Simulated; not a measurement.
## Levels of theory for B₂AsN (ordering on zincblende)

All numbers come from an electronic-structure code. The calculation is non-magnetic, and the structure need not be a phase that has been made.

The cell is an ordered 8-atom cell of B₂AsN on the zincblende lattice (R3m); cell and atoms were relaxed with r2SCAN. It is trigonal, R3m (No. 160); conventional cell a = 3.029 Å, c = 29.428 Å, 9.74 Å³ an atom. N is surrounded by 4 B at 1.56–1.82 Å; N is surrounded by 4 B at 1.52–1.82 Å; As is surrounded by 4 B at 1.92–2.05 Å; As is surrounded by 4 B at 1.94–2.03 Å; B is surrounded by 4 N at 1.52–1.82 Å; B is surrounded by 3 N at 1.82 Å and 1 As at 2.05 Å; B is surrounded by 4 As at 1.92–2.03 Å; B is surrounded by 1 N at 1.56 Å and 3 As at 1.94 Å.

```
N As B
1.0
     1.51446    0.87438    9.80941
    -1.51446    0.87438    9.80941
     0.00000   -1.74875    9.80941
N As B
2 2 4
Direct
  0.00497 0.00497 0.00497
  0.74075 0.74075 0.74075
  0.49408 0.49408 0.49408
  0.25677 0.25677 0.25677
  0.68911 0.68911 0.68911
  0.42437 0.42437 0.42437
  0.18790 0.18790 0.18790
  0.95205 0.95205 0.95205
```

Relaxed lattice by functional, symmetry kept:
```tsv
functional	k mesh	a (Å)	c (Å)	volume (Å³/atom)
PBE	10×10×10	3.039	29.604	9.87
r2SCAN	8×8×8	3.029	29.428	9.74
```

Gaps on the r2SCAN cell, each the least over its mesh and the special points:
```
  level    k mesh             gap (eV)      kind  edges  least direct gap (eV)       rough cost
    PBE  10×10×10  none (overlap 0.28)         –      –                      –  50 core-seconds
PBE+SOC  10×10×10  none (overlap 0.31)         –      –                      –   4 core-minutes
 r2SCAN  10×10×10  none (overlap 0.15)         –      –                      –  80 core-seconds
  HSE06     6×6×6                 0.32  indirect  Γ → F                   0.65  13 core-minutes
```
All runs use a smearing of 0.02 eV.
Wave cutoffs: 420 eV, 500 eV (r2SCAN).
Costs come from shared machines and give only the order; PBE's includes the band path. The runs had 4 threads of Arm Neoverse V1 (shared host).

HSE06 gives an indirect gap of 0.32 eV, from Γ to F; the least direct gap is 0.65 eV at Γ. With PBE+SOC the bands overlap by 0.31 eV (counted from 1, band 52 peaks at Γ–T (0.40 of the way from Γ) and band 53 bottoms out at F): no gap.

The levels disagree on the kind of gap: indirect with HSE06; no gap with PBE, PBE+SOC, r2SCAN.

Only the levels marked +SOC include spin-orbit coupling.

Overlapping bands make a metal at that level, for which these meshes are coarse; small forces, stresses and energy differences are uncertain. A small overlap in a semilocal functional can be an artefact that a hybrid or GW lifts.
